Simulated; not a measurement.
TiPt, DFT, PBE, all-electron PAW with datasets made for the crystal, scalar-relativistic, on 1 thread of AMD EPYC 9R45 96-Core Processor (Zen 5) (shared host).

Command: `dft run input.yaml --threads 1 --pin off --max-ram 2048MiB --backend cpu --events-out ev --progress --plain --runs-dir out`

```yaml
crystal:
  lattice:
    - [3.179305, 0.0, 0.0]
    - [0.0, 3.179305, 0.0]
    - [0.0, 0.0, 3.179305]
  atoms:
    - { symbol: Ti, position: [0.5, 0.5, 0.5] }
    - { symbol: Pt, position: [0.0, 0.0, 0.0] }
kpoints:
  mp_grid: { grid: [11, 11, 11] }
scf:
  occupations: { method: fermi_dirac, width: 0.05 }
hamiltonian:
  xc: pbe
  pseudopotentials: { kind: all_electron, datasets: crystal }
output:
  forces: true
  stress: true
  eigenvalues: true
  efg: { contact_densities: true }
```

Q: How large is the problem that the program sets up?

A: 56 irreducible k-points, 305 plane waves at Γ, 13 bands.

Q: About how long does it take, and how much memory?

A: 5.1 s of wall time for 10 SCF iterations, with a peak of 0.54 GiB. Times on shared machines scatter by tens of per cent.
